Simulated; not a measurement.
Structures of Ge$_{3}$Rh: which is lowest?

Plane-wave DFT with scalar-relativistic PAW potentials, cutoff 420 eV, Γ-centred meshes chosen by cell and gap, Gaussian smearing with energies taken to zero width. Every cell was relaxed (cell and atoms) in a run of its own, within the symmetry of its start. Functional: PBE.

Relaxed structures (starts from databases or built by putting these elements on another compound's sites):
A. Fm-3m, 4 atoms in the computed cell, a = 6.440 Å; sites (symmetry × multiplicity) Ge -43m × 8 + m-3m × 4, Rh m-3m × 4; start: built
B. Pm-3m, 4 atoms in the computed cell, a = 4.073 Å; sites (symmetry × multiplicity) Ge 4/mm.m × 3, Rh m-3m × 1; start: built

Question: Rank them by energy. Could pressure change the order?

Answer:
| structure | group | E − E(lowest) (meV/atom) | V (Å³/atom) | gap on mesh (eV) |
| --- | --- | --- | --- | --- |
| A | Fm-3m | 0.0 | 16.69 | 0.00 |
| B | Pm-3m | 71 | 16.89 | 0.00 |

A is lowest, 71 meV/atom under B. The lowest is also the densest of these, so pressure wouldn't bring one of the others in at first order. Other structures may lie lower than all of these, and vibrations aren't counted.

Time and hardware: of two timed runs behind this (PBE cell relaxation; inputs of 4 atoms), the shorter took 17 s of wall time and the longer 22 s, on one thread of Intel Xeon 6975P-C (Granite Rapids). The hosts were shared, and the program was a development build.
